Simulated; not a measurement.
# CoAs₂: reading a single point

```xyz
6
Lattice="5.4229 0.0000 0.0000 0.0000 6.1777 0.0000 0.0000 0.0000 2.9658" Properties=species:S:1:pos:R:3 pbc="T T T"
Co    0.0000    0.0000    0.0000
Co    2.7115    3.0889    1.4829
As    0.9219    2.2648    0.0000
As    4.5010    3.9130    0.0000
As    3.6334    0.8241    1.4829
As    1.7896    5.3536    1.4829
```

Level: PBE, no spin polarisation; 420 eV; 6×6×11 Γ-centred mesh; fermi-dirac occupations (width 0.1 eV); the program, fixed geometry.

Contacts: Co–As at 2.45 Å: least valence density 0.44 e/Å³ and ELF 0.32 there. As–As at 2.47 Å: least valence density 0.55 e/Å³ and ELF 0.77 there. Both are smooth PAW fields, read partly inside the augmentation spheres.
Electronic structure: It is a metal, with about 3.9 states/eV a cell as the mean within 0.25 eV of the Fermi level, mostly Co d (69 %) and As p (24 %).
Formation energy: -0.22 eV an atom against the elements' usual phases (free molecules for gases, crystals otherwise, with no correction for O₂ or N₂), so it is bound against them; other compounds may still compete. Relaxing would lower it.
Forces: The largest is on As3 (and as large on other atoms): 0.84 eV/Å, components (0.79, -0.27, 0.00). It makes 93° with the line to a nearest neighbour, Co1 at 2.45 Å.
Stress: The pressure is -7.3 GPa (compression positive), so with the atoms held at these fractions the cell would first shrink; the forces are large, so a full relaxation may end otherwise. The principal stresses -10.1, -9.2, -2.7 GPa differ, so its shape would change too.

Origin: a known structure type with other elements, at an estimated volume, so it need not be a known compound. Caveats: no spin polarisation, so a magnetic state may lie lower.

Run time: the run behind this (6 atoms in its input) took 1.8 min of wall time on one thread (processor not recorded). The program was a development build.
